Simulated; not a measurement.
Computed with DFT PBE, scalar-relativistic, plane waves, PAW. Several structures of ScGa2N3 were relaxed, and the powder pattern of one of them was computed from 10° to 70° in 2θ (λ = 1.5406 Å; lines under 1 % are left out).

Cu Kα1 powder pattern (kinematic, no thermal factors).
```tsv
2θ (°)	relative intensity
12.64	8
27.75	3
33.23	100
38.55	20
38.58	10
40.73	2
42.31	3
55.66	14
55.68	28
66.38	24
66.42	12
66.79	1
69.76	7
```

Task: Which structure gives it?
A.

```
Sc Ga N
1.0
    -1.65011    1.65011    6.99614
     1.65011   -1.65011    6.99614
     1.65011    1.65011   -6.99614
Sc Ga N
1 2 3
Direct
  0.50000 0.50000 0.00000
  0.82940 0.82940 0.00000
  0.17060 0.17060 0.00000
  0.40928 0.90928 0.50000
  0.09072 0.59072 0.50000
  0.75000 0.25000 0.50000
```

B.

```
Sc Ga N
1.0
     3.09835    0.00000    0.00000
    -1.54917    2.68325    0.00000
     0.00000    0.00000    7.45315
Sc Ga N
1 2 3
Direct
  0.00000 0.00000 0.00000
  0.33333 0.66667 0.66502
  0.66667 0.33333 0.33498
  0.66667 0.33333 0.82586
  0.00000 0.00000 0.50000
  0.33333 0.66667 0.17414
```

C.

```
Sc Ga N
1.0
    -1.56367    1.56367    6.39912
     1.56367   -1.56367    6.39912
     1.56367    1.56367   -6.39912
Sc Ga N
1 2 3
Direct
  0.00000 0.00000 0.00000
  0.66925 0.66925 0.00000
  0.33075 0.33075 0.00000
  0.82783 0.82783 0.00000
  0.50000 0.50000 0.00000
  0.17217 0.17217 0.00000
```

Result: A. Its strongest line, at 2θ = 33.23°, has d = λ/(2 sin θ) = 2.694 Å and is the (1 0 3) reflection of the conventional I-4m2 cell with a = 3.300 Å, c = 13.992 Å. The others have their strongest lines at 41.4° (B); 35.6° (C).

The cells needn't be stable.
